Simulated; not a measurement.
Relaxing cadmium (bcc)

Computed with DFT, r2SCAN, plane waves (500 eV) with PAW, scalar-relativistic. The PAW files were generated under PBE, with cores re-solved for the functional.

k-point mesh 13×13×13, Fermi-Dirac smearing 0.1 eV, no spin polarisation. Cell and atoms relax.

Starting structure:

```
Cd
1.0
    -1.75401    1.75401    1.75401
     1.75401   -1.75401    1.75401
     1.75401    1.75401   -1.75401
Cd
1
Direct
  0.00000 0.00000 0.00000
```

What cell does the relaxation end in?

Im-3m with a = 3.537 Å; 22.12 Å³ per atom against 21.59 at the start (2.5 %).

How much energy does the relaxation gain?

2.1 meV per atom.

Path of the relaxation (the plane waves are chosen anew near the end, which can shift the energy a little):

```
step  E − E(final) (meV/atom)  V (Å³/atom)  P (GPa)  max force (eV/Å)
   0                     2.12       21.585     1.29             0.000
   1                     0.42       22.157    -0.09             0.000
   2                     0.39       22.118    -0.01             0.000
   3                     0.00       22.118     0.01             0.000
```

Time and hardware: the r2SCAN relaxation behind this took 15 s of wall time on one thread of Intel Xeon Platinum 8259CL (Skylake/Cascade Lake). The command was `dft run input.yaml --threads 1 --pin off --max-ram 3584MiB --backend cpu --events-out ev --progress --plain --runs-dir out`. The host was shared with other jobs. The program was a development build.
